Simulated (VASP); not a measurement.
The system is HfTe2, a slab with vacuum.

```
CELL_PARAMETERS angstrom
4.02919 0.00000 0.00000
-2.01460 3.48938 0.00000
0.00000 0.00000 31.35191
ATOMIC_POSITIONS crystal
Hf 0.00000 0.00000 0.28706
Te 0.33333 0.66667 0.34205
Te 0.66667 0.33333 0.23208
```

The cell was built by a generator and needn't be a form met in nature.

Base run:

| Property | Result |
| --- | --- |
| Program | VASP 6.6.1 |
| Functional | PBE |
| Potentials or basis | VASP PAW PBE potentials, release 64 (Hf_pv, Te) |
| Cutoff | 520 eV |
| k mesh | 6 × 6 × 1 |
| Occupations | fermi-dirac, width 0.02 eV |
| Spin | no spin polarisation |

Its results: band gap on the k mesh none (metal or under the smearing width); largest force 0.224 eV/Å.

**Question.** The run is repeated on the same cell with these changes: functional from PBE to r2SCAN; further incar settings from ALGO = Normal; EDIFF = 1e-07; NBANDS = 18 to ALGO = Normal; EDIFF = 1e-06; NBANDS = 18. What comes out?

**Answer.** Band gap on the k mesh 0.13 eV, indirect (least direct gap 0.86 eV); largest force 0.037 eV/Å.

Caveats: the PAW data sets were made with another functional, which shifts forces and pressure a little (some runs); spin-orbit coupling is left out, which moves the levels of the heavy elements (some runs).

A k mesh can miss the band edges.

Wall time of the runs with 3 atoms in the input: PBE single point, 3.3 min; r2SCAN single point, 16 min. They ran on one MPI rank of Intel Xeon Platinum 8375C (Ice Lake). Launch command: `mpirun -np 1 vasp_std > vasp.out`. This isn't a like-for-like benchmark. The hosts were shared with other jobs, which can slow a run.
